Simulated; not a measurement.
## Is this BeH2 structure a true minimum?

The structure comes from a generated guess, relaxed at this level; another structure or a mixture of phases may lie lower.

Theory: DFT PBE, scalar-relativistic, plane waves, PAW. Cutoff 420 eV; k points 6×6×6 on the computed 18-atom cell (Γ-centred); Gaussian smearing, width 0.02 eV; no spin polarisation.

The cell below (18 atoms, space group R-3m (No. 166)) is relaxed within its symmetry.

```xyz
18
Lattice="5.1622 2.9804 2.2159 -5.1622 2.9804 2.2159 0.0000 -5.9608 2.2159" Properties=species:S:1:pos:R:3 pbc="T T T"
Be   -1.3717   -2.3759    3.3238
Be   -1.3717    2.3759    3.3238
Be   -2.7434    0.0000    3.3238
Be    1.3717    2.3759    3.3238
Be    1.3717   -2.3759    3.3238
Be    2.7434    0.0000    3.3238
H    -2.0509    2.9804    2.2159
H    -1.8184   -1.0498    3.1201
H     0.0000   -2.0997    3.5276
H    -1.5556   -3.2663    2.2159
H    -1.8184    1.0498    3.5276
H     0.0000    2.0997    3.1201
H     3.6065    0.2860    2.2159
H    -3.6065    0.2860    2.2159
H     1.5556   -3.2663    2.2159
H     2.0509    2.9804    2.2159
H     1.8184    1.0498    3.5276
H     1.8184   -1.0498    3.1201
```

For the test it was strained at random (σ = 1.5 % a component), the atoms were moved at random (σ = 0.15 Å), and all was relaxed again on a coarse 3×3×3 mesh (in the run’s order of axes) with 0.10 eV smearing, with no symmetry imposed.

**Question.** What happens?

**Answer.** It doesn't return. The energy falls by 21 meV/atom on that mesh, the volume changes by -10.3 %, and the end has space group I-43m (No. 217) at a loose tolerance. Relaxed again on a 6×6×6 mesh with 0.02 eV smearing, the new structure lies 21 meV/atom below the first (mesh in the axes of the run's cell; the cell below is made exact in the group named). Space group I-43m (No. 217), cubic, a = 7.160 Å. Around Be lie 4 H at 1.43 Å; H is surrounded by 2 Be at 1.43 Å.

```
Be H
1.0
    -3.57995    3.57995    3.57995
     3.57995   -3.57995    3.57995
     3.57995    3.57995   -3.57995
Be H
6 12
Direct
  0.25000 0.75000 0.50000
  0.50000 0.75000 0.25000
  0.25000 0.50000 0.75000
  0.75000 0.25000 0.50000
  0.50000 0.25000 0.75000
  0.75000 0.50000 0.25000
  0.26647 0.71031 0.26647
  0.28969 0.55616 0.55616
  0.44384 0.00000 0.73353
  0.00000 0.73353 0.44384
  0.44384 0.73353 0.00000
  0.73353 0.00000 0.44384
  0.55616 0.55616 0.28969
  0.00000 0.44384 0.73353
  0.26647 0.26647 0.71031
  0.55616 0.28969 0.55616
  0.71031 0.26647 0.26647
  0.73353 0.44384 0.00000
```

Wall-clock times with 18 atoms in the input, where recorded: PBE single point, 2.3 s; PBE cell relaxation (3 runs), 17 s to 2.5 min each. They ran on one thread of Arm Neoverse V1. Launch command: `dft run input.yaml --threads 1 --pin off --max-ram 2560MiB --backend cpu --events-out ev --progress --plain --runs-dir out`. The times give a sense of scale, and aren't a controlled comparison. The hosts were shared, so the times are rough. The program was a development build.
